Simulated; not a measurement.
# ZrH: what a guessed cell relaxes into

Aim: relax a trial structure of ZrH and see where it ends.

Program: an electronic-structure code. Level of theory: DFT PBE, scalar-relativistic, plane waves, PAW. These are calculated values, not measurements.

## (1) The structure to begin with

It takes space group Pm-3m (No. 221, cubic). The conventional cell has a = 4.217 Å, b = 4.217 Å, c = 4.217 Å, α = 90.00°, β = 90.00°, γ = 90.00°. Zr (site symmetry 4/mmm) has 4 H at 2.11 Å as nearest neighbours. Around H (site symmetry 4/mmm) lie 4 Zr at 2.11 Å.

Structure file:

```
Zr H
1.0
     4.21723    0.00000    0.00000
     0.00000    4.21723    0.00000
     0.00000    0.00000    4.21723
Zr H
3 3
Direct
  0.50000 0.00000 0.50000
  0.50000 0.50000 0.00000
  0.00000 0.50000 0.50000
  0.00000 0.50000 0.00000
  0.00000 0.00000 0.50000
  0.50000 0.00000 0.00000
```

A structure generator made this guess: species swapped into a database cell of NbO (Pm-3m, No. 221), with Zr on the Nb sites and H on the O sites. Lengths come from tabulated atomic sizes and are only a guess.

## (2) A first look at the guess

input.yaml

```yaml
crystal:
  lattice:
    - [4.21722773, 0.0, 0.0]
    - [0.0, 4.21722773, 0.0]
    - [0.0, 0.0, 4.21722773]
  atoms:
    - { symbol: Zr, position: [0.5, 0.0, 0.5] }
    - { symbol: Zr, position: [0.5, 0.5, 0.0] }
    - { symbol: Zr, position: [0.0, 0.5, 0.5] }
    - { symbol: H, position: [0.0, 0.5, 0.0] }
    - { symbol: H, position: [0.0, 0.0, 0.5] }
    - { symbol: H, position: [0.5, 0.0, 0.0] }
basis:
  ecutwfc: 420
kpoints:
  mp_grid: { grid: [4, 4, 4] }
hamiltonian:
  xc: pbe
scf:
  occupations: { method: gaussian, width: 0.1 }
  lower_state_search: "off"
output:
  forces: true
  stress: true
  eigenvalues: true
```

Started as:

```sh
$ dft run input.yaml --threads 1 --pin off --max-ram 2048MiB --backend cpu --events-out ev --progress --plain --runs-dir out
```

The log of the run (excerpt; [...] marks lines left out):

```text
[...]
SCF converged after 6 iterations
Free energy (F): -12599.599884 eV
[...]
E sigma→0 (E₀):  -12599.594747 eV
Entropy (-TS):   -0.010274 eV (-1.712 meV/atom)
Fermi energy:    13.306193 eV
[...]
--- Forces (eV/Å), atoms counted from 1 ---
  atom   1  Zr     0.00000000    -0.00000000     0.00000000
  atom   2  Zr     0.00000000    -0.00000000     0.00000000
  atom   3  Zr     0.00000000     0.00000000     0.00000000
  atom   4  H      0.00000000    -0.00000000    -0.00000000
  atom   5  H      0.00000000    -0.00000000    -0.00000000
  atom   6  H      0.00000000     0.00000000     0.00000000
[...]
--- Stress (GPa, compression-positive) ---
       11.788170      -0.000000      -0.000000
        0.000000      11.788170       0.000000
        0.000000       0.000000      11.788170
  P = ⅓ Tr σ = 11.7882 GPa (117.882 kbar)
--- Band table (eV; the first three rows and the last of 10) ---
  k-point 0: bands = ["-35.2371", "-34.9050", "-34.9050", "-13.7986", "-13.7986", "-13.7986", "-13.1106", "-13.1106", "-13.1106", "-12.5549", "-12.5549", "-12.5549", "5.1366", "6.8843", "6.8843", "9.1344", "11.4685", "11.4685", "11.4685", "16.2336", "16.2336", "16.2336", "17.3064", [...]
[...]
```

Wall time 0.5 s (1 thread of AMD EPYC 9R45 (Zen 5), shared host); peak memory 0.37 GiB.

From the probe: pressure 11.8 GPa, largest force 0.00 eV/Å, gap on this mesh none (metal). A cheap, loose relaxation comes first.

## (3) A loose first relaxation

input.yaml: that of step 2 with these lines changed.

```diff
@@ -25 +25,6 @@
   eigenvalues: true
+relax:
+  adjacent_minimum: "off"
+  f_tol: 0.04
+  max_steps: 70
+  cell: { stress_tol: 0.4 }
```

Started as:

```sh
$ dft run input.yaml --threads 1 --pin off --max-ram 2048MiB --backend cpu --events-out ev --progress --plain --runs-dir out
```

The log of the run:

```text
Warning: RAYON_NUM_THREADS=1 ignored (pool sized by the plan → 1); use --threads N
Engine: dft, x86_64-unknown-linux-gnu
Pseudopotentials: kind: paw
Pseudopotential: Zr, paw, valence charge 12, recommended cutoff 420 eV (normal), Zr.paw
Pseudopotential: H, paw, valence charge 1, recommended cutoff 420 eV (normal), H.paw
Functional definition: PBE
  parameter kappa = 0.804
  parameter beta = 0.06672455060314922
  exchange = pbe_x(kappa = kappa, mu = beta*pi^2/3)
  correlation = pbe_c(beta = beta)
Crystal: 6 atoms, lattice volume = 75.003 Å³
Basis set: ecut = 420 eV, 1419 PW (Γ), exchange–correlation on 60×60×60 points (8 copies of the dense FFT grid, shifted against one another)
Bands: 26, of which v1, the nominal top of the filled ones, is band 20 counted from 1 (19 counted from 0)
Symmetry: 48 space group operations
Space group: Pm-3m (ITA 221), of the structure as read, at distance tolerance 4.2e-5 Å
k-points: 10 of 64
Non-local potential: Zr, projectors of the file, l = 0: 3, l = 1: 2, l = 2: 2, l = 3: 2
Non-local potential: H, projectors of the file, l = 0: 2, l = 1: 1
PAW form: soft (Blöchl's): semilocal exchange-correlation on the pseudo side does not see the compensation charge
PAW one-centre angular grid: Zr, 590 points (default); XC on 64 Gauss nodes
PAW one-centre angular grid: H, 110 points (default); XC on 64 Gauss nodes
Initial density: superposition of atomic densities (neutral atoms: chi_scale 0, normalization atom), corrected by the library's trained network
Initial wavefunctions: pseudopotential atomic-orbital guess
Functional: x = pbe(κ = 0.804, μ = 0.2195149727645171), c = pbe(β = 0.06672455060314922)
SCF iter   1: F=—  HF=-12599.599939 eV  |F-HF|=—  |Δ(HF+E_count)|=         —  Δρ=4.70e-3  dr2=1.21e-2  ethr=1.77e-3  ⟨swp⟩=4.8  Hψ=1082  notcnv=0
preconditioner: auto → Resta (q_TF=auto, 2.447 Å⁻¹)  ε∞=11.6  [insulator: Δε(μ)=0.150 eV  Ē_g=5.103 eV  σ=0.100 eV  W_gap=0.62  n_scr=18 (ndim 8)  ℏωp=16.6 eV  f_vac=0.004  D(μ)=1.85/eV (n_scr^D=18)  ε∞_Penn≈11.6]
SCF iter   2: F=—  HF=-12599.599881 eV  |F-HF|=—  |Δ(HF+E_count)|=   5.82e-5  Δρ=2.54e-3  dr2=3.93e-3  ethr=3.10e-5  ⟨swp⟩=1.1  Hψ=341  notcnv=0
SCF iter   3: F=—  HF=-12599.599821 eV  |F-HF|=—  |Δ(HF+E_count)|=   5.95e-5  Δρ=3.01e-4  dr2=1.00e-4  ethr=1.01e-5  ⟨swp⟩=2.3  Hψ=362  notcnv=0
SCF iter   4: F=—  HF=-12599.599827 eV  |F-HF|=—  |Δ(HF+E_count)|=   5.30e-6  Δρ=7.80e-5  dr2=6.67e-6  ethr=2.58e-7  ⟨swp⟩=2.0  Hψ=309  notcnv=0
SCF iter   5: F=—  HF=-12599.599883 eV  |F-HF|=—  |Δ(HF+E_count)|=   5.66e-5  Δρ=2.43e-5  dr2=7.69e-7  ethr=1.71e-8  ⟨swp⟩=2.0  Hψ=305  notcnv=0
SCF iter   6: F=-12599.599884 eV  HF=-12599.599884 eV  |F-HF|=5.66e-8  |Δ(HF+E_count)|=   5.89e-7  Δρ=8.66e-6  dr2=4.65e-8  ethr=2.56e-10  ⟨swp⟩=7.7  Hψ=1001  notcnv=0
SCF 1 converged in 6 iterations: F = -12599.599884 eV  dr2 = 4.65e-8
relax step   1: F+E_penalty+E_count = -12599.59988388 eV  Δ(F+E_penalty+E_count) = +0.000e0 eV  max|allowed force component| = 3.190e-29 eV/Å  Δτ_max = 0.0000 Å  P = +11.788 GPa  Ω = 75.003 Å³  (6 SCF iters, dr2 threshold 1.00e-7 eV, accepted)
Crystal: 6 atoms, lattice volume = 86.516 Å³
Basis set: ecut = 420 eV, 1743 PW (Γ), exchange–correlation on 60×60×60 points (8 copies of the dense FFT grid, shifted against one another)
Initial density: handed on by an earlier stage of this run
Initial wavefunctions: those handed on with the density
iter 1 solved again at ethr=2.45e-4 eV; its pass at ethr=3.10e-3 eV (dr2=9.54e-2 eV) is discarded
SCF iter   1: F=—  HF=-12599.865196 eV  |F-HF|=—  |Δ(HF+E_count)|=         —  Δρ=9.68e-3  dr2=9.68e-2  ethr=2.45e-4  ⟨swp⟩=1.0  Hψ=1398  notcnv=0
preconditioner: auto → LDOS  [insulator: Δε(μ)=0.270 eV  Ē_g=4.522 eV  σ=0.100 eV  W_gap=0.64  n_scr=18 (ndim 8)  ℏωp=15.5 eV  f_vac=0.021  D(μ)=1.47/eV (n_scr^D=6)  ε∞_Penn≈12.7  β→1.0]
SCF iter   2: F=—  HF=-12599.842643 eV  |F-HF|=—  |Δ(HF+E_count)|=   2.26e-2  Δρ=3.13e-3  dr2=8.55e-3  ethr=2.45e-4  ⟨swp⟩=2.0  Hψ=400  notcnv=0
preconditioner: auto → Resta (q_TF=auto, 2.389 Å⁻¹)  ε∞=12.4  [insulator: Δε(μ)=0.284 eV  Ē_g=4.580 eV  σ=0.100 eV  W_gap=0.63  n_scr=18 (ndim 8)  ℏωp=15.5 eV  f_vac=0.009  D(μ)=1.37/eV (n_scr^D=6)  ε∞_Penn≈12.4  β→0.5]
SCF iter   3: F=—  HF=-12599.840567 eV  |F-HF|=—  |Δ(HF+E_count)|=   2.08e-3  Δρ=9.03e-4  dr2=1.71e-3  ethr=2.19e-5  ⟨swp⟩=2.4  Hψ=390  notcnv=0
SCF iter   4: F=—  HF=-12599.840472 eV  |F-HF|=—  |Δ(HF+E_count)|=   9.53e-5  Δρ=2.30e-4  dr2=1.07e-4  ethr=4.38e-6  ⟨swp⟩=2.0  Hψ=321  notcnv=0
SCF iter   5: F=—  HF=-12599.840747 eV  |F-HF|=—  |Δ(HF+E_count)|=   2.75e-4  Δρ=6.13e-5  dr2=5.27e-6  ethr=2.74e-7  ⟨swp⟩=2.0  Hψ=326  notcnv=0
SCF iter   6: F=-12599.840755 eV  HF=-12599.840755 eV  |F-HF|=2.08e-7  |Δ(HF+E_count)|=   8.12e-6  Δρ=1.06e-5  dr2=1.09e-7  ethr=1.54e-9  ⟨swp⟩=6.5  Hψ=1065  notcnv=0
SCF 2 converged in 6 iterations: F = -12599.840755 eV  dr2 = 1.09e-7
relax step   2: F+E_penalty+E_count = -12599.84075518 eV  Δ(F+E_penalty+E_count) = -2.409e-1 eV  max|allowed force component| = 8.708e-30 eV/Å  Δτ_max = 0.0000 Å  P = -3.335 GPa  Ω = 86.516 Å³  energy of the carried Pulay correction = -6.152e-3 eV  (6 SCF iters, dr2 threshold 6.00e-7 eV, accepted)
Crystal: 6 atoms, lattice volume = 83.684 Å³
Basis set: ecut = 420 eV, 1647 PW (Γ), exchange–correlation on 60×60×60 points (8 copies of the dense FFT grid, shifted against one another)
iter 1 solved again at ethr=1.15e-5 eV; its pass at ethr=3.10e-3 eV (dr2=4.49e-3 eV) is discarded
SCF iter   1: F=—  HF=-12599.877458 eV  |F-HF|=—  |Δ(HF+E_count)|=         —  Δρ=2.09e-3  dr2=4.55e-3  ethr=1.15e-5  ⟨swp⟩=1.0  Hψ=1382  notcnv=0
preconditioner: auto → Resta (q_TF=auto, 2.402 Å⁻¹)  ε∞=12.3  [insulator: Δε(μ)=0.282 eV  Ē_g=4.684 eV  σ=0.100 eV  W_gap=0.63  n_scr=18 (ndim 8)  ℏωp=15.7 eV  f_vac=0.003  D(μ)=1.38/eV (n_scr^D=6)  ε∞_Penn≈12.3]
SCF iter   2: F=—  HF=-12599.876621 eV  |F-HF|=—  |Δ(HF+E_count)|=   8.37e-4  Δρ=1.18e-3  dr2=1.97e-3  ethr=1.15e-5  ⟨swp⟩=1.0  Hψ=260  notcnv=0
SCF iter   3: F=—  HF=-12599.876080 eV  |F-HF|=—  |Δ(HF+E_count)|=   5.41e-4  Δρ=2.49e-4  dr2=1.54e-4  ethr=5.04e-6  ⟨swp⟩=2.0  Hψ=319  notcnv=0
SCF iter   4: F=—  HF=-12599.876263 eV  |F-HF|=—  |Δ(HF+E_count)|=   1.84e-4  Δρ=6.94e-5  dr2=5.57e-6  ethr=3.94e-7  ⟨swp⟩=2.0  Hψ=333  notcnv=0
SCF iter   5: F=—  HF=-12599.876270 eV  |F-HF|=—  |Δ(HF+E_count)|=   6.23e-6  Δρ=2.23e-5  dr2=6.77e-7  ethr=1.54e-9  ⟨swp⟩=5.2  Hψ=1089  notcnv=0
SCF iter   6: F=-12599.876271 eV  HF=-12599.876271 eV  |F-HF|=2.40e-8  |Δ(HF+E_count)|=   9.44e-7  Δρ=3.66e-6  dr2=1.12e-8  ethr=1.54e-9  ⟨swp⟩=4.6  Hψ=900  notcnv=0
SCF 3 converged in 6 iterations: F = -12599.876271 eV  dr2 = 1.12e-8
relax step   3: F+E_penalty+E_count = -12599.87627060 eV  Δ(F+E_penalty+E_count) = -3.552e-2 eV  max|allowed force component| = 1.771e-29 eV/Å  Δτ_max = 0.0000 Å  P = -0.447 GPa  Ω = 83.684 Å³  energy of the carried Pulay correction = -4.721e-3 eV  (6 SCF iters, dr2 threshold 6.00e-7 eV, accepted)
Crystal: 6 atoms, lattice volume = 83.289 Å³
iter 1 solved again at ethr=2.59e-7 eV; its pass at ethr=3.10e-3 eV (dr2=1.01e-4 eV) is discarded
SCF iter   1: F=—  HF=-12599.876888 eV  |F-HF|=—  |Δ(HF+E_count)|=         —  Δρ=3.04e-4  dr2=9.48e-5  ethr=2.59e-7  ⟨swp⟩=2.0  Hψ=1290  notcnv=0
preconditioner: auto → Resta (q_TF=auto, 2.404 Å⁻¹)  ε∞=12.3  [insulator: Δε(μ)=0.268 eV  Ē_g=4.696 eV  σ=0.100 eV  W_gap=0.63  n_scr=18 (ndim 8)  ℏωp=15.8 eV  f_vac=0.005  D(μ)=1.40/eV (n_scr^D=6)  ε∞_Penn≈12.3]
SCF iter   2: F=—  HF=-12599.877047 eV  |F-HF|=—  |Δ(HF+E_count)|=   1.60e-4  Δρ=1.75e-4  dr2=4.17e-5  ethr=2.43e-7  ⟨swp⟩=1.0  Hψ=260  notcnv=0
SCF iter   3: F=—  HF=-12599.877037 eV  |F-HF|=—  |Δ(HF+E_count)|=   1.08e-5  Δρ=3.78e-5  dr2=3.22e-6  ethr=1.07e-7  ⟨swp⟩=2.0  Hψ=319  notcnv=0
SCF iter   4: F=-12599.877037 eV  HF=-12599.877037 eV  |F-HF|=1.18e-7  |Δ(HF+E_count)|=   1.56e-7  Δρ=1.11e-5  dr2=1.40e-7  ethr=1.28e-9  ⟨swp⟩=2.7  Hψ=918  notcnv=0
SCF 4 converged in 4 iterations: F = -12599.877037 eV  dr2 = 1.40e-7
relax step   4: F+E_penalty+E_count = -12599.87703694 eV  Δ(F+E_penalty+E_count) = -7.663e-4 eV  max|allowed force component| = 1.496e-29 eV/Å  Δτ_max = 0.0000 Å  P = -0.007 GPa  Ω = 83.289 Å³  energy of the carried Pulay correction = -4.517e-3 eV  (4 SCF iters, dr2 threshold 5.00e-7 eV, accepted)
Initial wavefunctions: pseudopotential atomic-orbital guess (no wavefunctions were taken with the density)
iter 1 solved again at ethr=4.46e-8 eV; its pass at ethr=3.10e-3 eV (dr2=1.74e-5 eV) is discarded
SCF iter   1: F=—  HF=-12599.881686 eV  |F-HF|=—  |Δ(HF+E_count)|=         —  Δρ=3.69e-4  dr2=7.98e-6  ethr=4.46e-8  ⟨swp⟩=3.6  Hψ=1769  notcnv=0
preconditioner: auto → Resta (q_TF=auto, 2.404 Å⁻¹)  ε∞=12.3  [insulator: Δε(μ)=0.266 eV  Ē_g=4.695 eV  σ=0.100 eV  W_gap=0.63  n_scr=18 (ndim 8)  ℏωp=15.8 eV  f_vac=0.005  D(μ)=1.41/eV (n_scr^D=6)  ε∞_Penn≈12.3]
SCF iter   2: F=—  HF=-12599.882283 eV  |F-HF|=—  |Δ(HF+E_count)|=   5.98e-4  Δρ=1.91e-4  dr2=2.19e-6  ethr=2.05e-8  ⟨swp⟩=2.0  Hψ=292  notcnv=0
SCF iter   3: F=—  HF=-12599.882427 eV  |F-HF|=—  |Δ(HF+E_count)|=   1.44e-4  Δρ=5.76e-6  dr2=2.56e-8  ethr=5.60e-9  ⟨swp⟩=2.3  Hψ=363  notcnv=0
SCF iter   4: F=—  HF=-12599.882427 eV  |F-HF|=—  |Δ(HF+E_count)|=   3.43e-8  Δρ=1.76e-6  dr2=4.87e-9  ethr=9.85e-12  ⟨swp⟩=5.2  Hψ=987  notcnv=0
SCF iter   5: F=-12599.882427 eV  HF=-12599.882427 eV  |F-HF|=9.50e-10  |Δ(HF+E_count)|=   3.74e-9  Δρ=8.80e-7  dr2=1.37e-9  ethr=9.85e-12  ⟨swp⟩=3.9  Hψ=711  notcnv=0
SCF 5 converged in 5 iterations: F = -12599.882427 eV  dr2 = 1.37e-9
relax step   5: F+E_penalty+E_count = -12599.88242737 eV  Δ(F+E_penalty+E_count) = -5.390e-3 eV  max|allowed force component| = 3.244e-30 eV/Å  Δτ_max = 0.0000 Å  P = +0.029 GPa  Ω = 83.289 Å³  stress off target by 2.88e-2 GPa  SCF on the basis re-selected at this cell (its energy is not comparable with the rows above)  (5 SCF iters)
basis re-selected at this cell: Δ(F+E_penalty+E_count) = -5.390e-3 eV, ΔP = +0.036 GPa vs the last step (what re-selecting the basis moved, of the pressure what is left beyond the Pulay correction that the steps carried, after the strain that the cell walked since its last selection, with what the two solves' SCF thresholds leave and, on support functions, any second-order correction that the steps lacked; it is no measure of the basis error at this ecutwfc). This SCF's stress stands 2.88e-2 GPa from its target on what of the cell is left free (relax.cell.stress_tol is 4.00e-1 GPa) and its largest allowed force component is 3.24e-30 eV/Å (relax.f_tol is 4.00e-2 eV/Å): within both
SCF converged after 5 iterations
Free energy (F): -12599.882427 eV
Harris-Foulkes:  -12599.882427 eV  (|F-HF|=9.50e-10)
Internal energy: -12599.875388 eV  (E = F + TS)
E sigma→0 (E₀):  -12599.878908 eV
Entropy (-TS):   -0.007039 eV (-1.173 meV/atom)
Fermi energy:    11.746712 eV
--- Per-component energies (eV) ---
  E_band       = -356.573136
  E_kinetic    = 1042.882924
  E_local      = -2254.777129  (includes V_loc(G=0)·N_el)
  E_nonlocal   = 246.592117
  E_hartree    = 730.805161
  E_xc         = -512.824816
  E_vxc        = -608.988999  (∫ρ·V_xc dr)
  E_paw        = -8864.270297  (= ΣΔE_a)
  E_vpaw       = -243.887982  (= ΣTr[D̂ρ^β])
  E_aug_tail   = -0.003391  (compensation charges beyond the density's cutoff)
  E_ewald      = -2988.279958
  E_smearing   = -0.007039  (= −TS)
  E_closure    = 0.000000  (closes the sum)
  Σ components = -12599.882427   (vs F -12599.882427, Δ=0.00e0)
--- Forces (eV/Å), atoms counted from 1 ---
  atom   1  Zr    -0.00000000     0.00000000    -0.00000000
  atom   2  Zr    -0.00000000     0.00000000    -0.00000000
  atom   3  Zr    -0.00000000     0.00000000     0.00000000
  atom   4  H      0.00000000     0.00000000     0.00000000
  atom   5  H      0.00000000    -0.00000000     0.00000000
  atom   6  H      0.00000000    -0.00000000     0.00000000
  max |Σ_I F_I| component: 5.78e-30 eV/Å
--- Stress (GPa, compression-positive) ---
        0.028765       0.000000       0.000000
        0.000000       0.028765       0.000000
        0.000000       0.000000       0.028765
  P = ⅓ Tr σ = 0.0288 GPa (0.288 kbar)
--- Band table (eV; the first three rows and the last of 10) ---
  k-point 0: bands = ["-36.9627", "-36.7432", "-36.7432", "-15.3721", "-15.3721", "-15.3721", "-14.8941", "-14.8941", "-14.8941", "-14.4432", "-14.4432", "-14.4432", "4.0121", "5.8037", "5.8037", "7.9835", "10.1924", "10.1924", "10.1924", "14.4105", "14.4105", "14.4105", "15.2229", "15.2229", "15.2229", "16.1385"]
  k-point 1: bands = ["-36.9348", "-36.7713", "-36.7426", "-15.3023", "-15.3023", "-15.2739", "-14.9223", "-14.9223", "-14.9152", "-14.5857", "-14.4927", "-14.4927", "4.5284", "5.8279", "6.3513", "8.5161", "10.3884", "10.6049", "10.6049", "13.4177", "13.4177", "13.8141", "13.9102", "15.0207", "15.1083", "15.1083"]
  k-point 2: bands = ["-36.8894", "-36.8167", "-36.7421", "-15.2022", "-15.2022", "-15.1021", "-14.9803", "-14.9803", "-14.9363", "-14.8013", "-14.5430", "-14.5430", "5.2171", "5.7784", "7.0479", "9.2241", "10.6340", "11.3098", "11.3098", "12.5225", "12.5225", "12.7196", "13.3941", "13.5849", "14.0232", "14.5016"]
  k-point 9: bands = ["-36.8140", "-36.8140", "-36.8140", "-15.5589", "-15.4229", "-15.4229", "-15.4229", "-14.5862", "-14.5862", "-14.5862", "-14.3890", "-14.3890", "8.0148", "8.0148", "8.0148", "8.8958", "9.4619", "9.4619", "9.4619", "12.0486", "12.0486", "12.0486", "13.5935", "13.9369", "13.9369", "13.9369"]
--- Relaxed structure (4 steps of the walk, 4 accepted, 1 SCFs on fresh bases) ---
  F+E_penalty+E_count = -12599.88242737 eV   max|allowed force component| = 3.244e-30 eV/Å   (the final SCF, on the basis selected at the relaxed cell)
  cell:  # Å, volume = 83.2889 Å³
    - [4.367126135008275, -8.506190587710292e-34, 1.0111132208032988e-33]
    - [-8.506190587710292e-34, 4.367126135008275, -2.5679065925163143e-34]
    - [1.1395085504291144e-33, -2.5679065925163143e-34, 4.367126135008275]
  atoms:
    - { symbol: Zr, position: [0.5, 7.779839158982758e-37, 0.5] }
    - { symbol: Zr, position: [0.5, 0.5, -1.5856997012901138e-37] }
    - { symbol: Zr, position: [1.527227024726381e-35, 0.5, 0.5] }
    - { symbol: H, position: [-9.613304439575479e-37, 0.5, -1.5856997011864105e-37] }
    - { symbol: H, position: [-8.424029663754681e-37, -1.7343590482219824e-37, 0.5] }
    - { symbol: H, position: [0.5, -4.1129086001422926e-37, -1.5856997011864105e-37] }
```

It took 2.4 s on 1 thread of AMD EPYC 9R45 (Zen 5), shared host; peak memory 0.39 GiB.

Relaxation path:

```
step  E - E(step 1) (eV/cell)  largest force component (eV/Å)  pressure (GPa)  volume (Å³)
   1                   0.0000                          0.0000           11.79        75.00
   2                  -0.2409                          0.0000           -3.34        86.52
   3                  -0.2764                          0.0000           -0.45        83.68
   4                  -0.2772                          0.0000           -0.01        83.29
   5                  -0.2825                          0.0000            0.03        83.29
```

Step 1 is the start. Step 5 repeats the geometry before it on a plane-wave basis chosen anew for that cell, so its energy need not be comparable with the rows above.

|  | before | after | change |
| --- | --- | --- | --- |
| a (Å) | 4.217 | 4.367 | +3.6 % |
| b (Å) | 4.217 | 4.367 | +3.6 % |
| c (Å) | 4.217 | 4.367 | +3.6 % |
| volume (Å³/atom) | 12.50 | 13.88 | +11.0 % |
| shortest distance (Å) | 2.109 | 2.184 | +3.6 % |
| space group (0.01 Å) | Pm-3m | Pm-3m | same |

The run keeps the 48 symmetry operations of the start, so it could not have lowered the symmetry.

(Continued in part 2 of 2.)
